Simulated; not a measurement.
Input

```yaml
crystal:
  lattice:
    - [0.0, 1.757246668, 1.757246668]
    - [1.757246668, 0.0, 1.757246668]
    - [1.757246668, 1.757246668, 0.0]
  atoms:
    - { symbol: Ni, position: [0.0, 0.0, 0.0] }
hamiltonian:
  xc: pbe
  pseudopotentials:
    kind: paw
    paw:
      Ni: "pseudopotentials/Ni.paw"
basis:
  ecutwfc: 420
  fft_grid_basis: typed
kpoints:
  mp_grid: { grid: [15, 15, 15], shift: [0, 0, 0] }
magnetization:
  spin_polarized: false
scf:
  occupations: { method: methfessel_paxton, width: 0.01 }
  lower_state_search: "off"
output:
  stress: true
```

Terminal output

```
Engine: dft, x86_64-unknown-linux-gnu
Pseudopotentials: kind: paw
Pseudopotential: Ni, paw, valence charge 18, recommended cutoff 420 eV (normal) 
Functional definition: PBE
  parameter kappa = 0.804
  parameter beta = 0.06672455060314922
  exchange = pbe_x(kappa = kappa, mu = beta*pi^2/3)
  correlation = pbe_c(beta = beta)
Crystal: 1 atoms, lattice volume = 10.852 Å³
Basis set: ecut = 420 eV, 181 PW (Γ)
Bands: 13, of which v1, the nominal top of the filled ones, is band 9 counted from 1 (8 counted from 0)
Symmetry: 48 space group operations
Space group: Fm-3m (ITA 225), of the structure as read, at distance tolerance 2.2e-5 Å
k-points: 120 of 3375
Non-local potential: Ni, projectors of the file, l = 0: 3, l = 1: 2, l = 2: 3, l = 3: 1
PAW form: soft (Blöchl's): semilocal exchange-correlation on the pseudo side does not see the compensation charge
PAW one-centre angular grid: Ni, 590 points (default); XC on 64 Gauss nodes
Initial density: superposition of atomic densities (neutral atoms: chi_scale 0, normalization atom), corrected by the library's trained network
Initial wavefunctions: pseudopotential atomic-orbital guess
Functional: x = pbe(κ = 0.804, μ = 0.2195149727645171), c = pbe(β = 0.06672455060314922)
SCF iter   1: F=—  HF=-5839.663497 eV  |F-HF|=—  |Δ(HF+E_count)|=         —  Δρ=4.32e-3  dr2=2.23e-4  ethr=1.77e-3  ⟨swp⟩=5.9  Hψ=8132  notcnv=0
SCF iter   2: F=—  HF=-5839.663514 eV  |F-HF|=—  |Δ(HF+E_count)|=   1.67e-5  S|Δr|=    0.00e0  Δρ=2.16e-3  dr2=7.09e-5  ethr=1.24e-6  ⟨swp⟩=2.2  Hψ=3778  notcnv=0  defer=1
SCF iter   3: F=—  HF=-5839.663522 eV  |F-HF|=—  |Δ(HF+E_count)|=   8.87e-6  S|Δr|=    0.00e0  Δρ=7.80e-4  dr2=3.45e-5  ethr=3.94e-7  ⟨swp⟩=2.0  Hψ=2542  notcnv=0  defer=1
SCF iter   4: F=—  HF=-5839.663516 eV  |F-HF|=—  |Δ(HF+E_count)|=   6.85e-6  S|Δr|=    0.00e0  Δρ=2.66e-4  dr2=4.01e-6  ethr=1.91e-7  ⟨swp⟩=1.2  Hψ=1639  notcnv=0  defer=1
SCF iter   5: F=-5839.663515 eV  HF=-5839.663515 eV  |F-HF|=4.68e-8  |Δ(HF+E_count)|=   8.44e-7  S|Δr|=    0.00e0  Δρ=3.44e-5  dr2=5.60e-8  ethr=5.56e-10  ⟨swp⟩=3.9  Hψ=6581  notcnv=0
SCF 1 converged in 5 iterations: F = -5839.663515 eV  dr2 = 5.60e-8
SCF converged after 5 iterations
Stability not checked: this state was not tested for a lower state beside it, because cold or Methfessel-Paxton smearing, or corrected tetrahedra, fill the levels in a way that the test cannot read (fill_not_monotonic; see scf.lower_state_search)
Free energy (F): -5839.663515 eV
Harris-Foulkes:  -5839.663515 eV  (|F-HF|=4.68e-8)
Internal energy: -5839.663514 eV  (E = F + TS)
E sigma→0 (E₀):  -5839.663514 eV
Entropy (-TS):   -0.000001 eV (-0.001 meV/atom)
Fermi energy:    18.030119 eV
--- Per-component energies (eV) ---
  E_band       = -282.799373
  E_kinetic    = 282.390590
  E_local      = -3433.842502  (includes V_loc(G=0)·N_el)
  E_nonlocal   = 635.769570
  E_hartree    = 1433.874326
  E_xc         = -84.810478
  E_vxc        = -109.364931  (∫ρ·V_xc dr)
  E_paw        = -1629.846502  (= ΣΔE_a)
  E_vpaw       = -525.518807  (= ΣTr[D̂ρ^β])
  E_aug_tail   = 0.000573  (compensation charges beyond the density's cutoff)
  E_ewald      = -3043.199091
  E_smearing   = -0.000001  (= −TS)
  E_closure    = 0.000000  (closes the sum)
  Σ components = -5839.663515   (vs F -5839.663515, Δ=0.00e0)
--- Stress (GPa, compression-positive) ---
       -0.794285       0.000000      -0.000000
       -0.000000      -0.794285      -0.000000
        0.000000       0.000000      -0.794285
  P = ⅓ Tr σ = -0.7943 GPa (-7.943 kbar)
```

Launched by

```sh
dft run input.yaml --threads 1 --pin off --max-ram 3584MiB --backend cpu --events-out ev --progress --plain --runs-dir out
```

On 1 thread of Intel(R) Xeon(R) Platinum 8259CL CPU @ 2.50GHz (Skylake/Cascade Lake) (shared host) this took about 1.4 s of wall time and 1.3 s of CPU time.
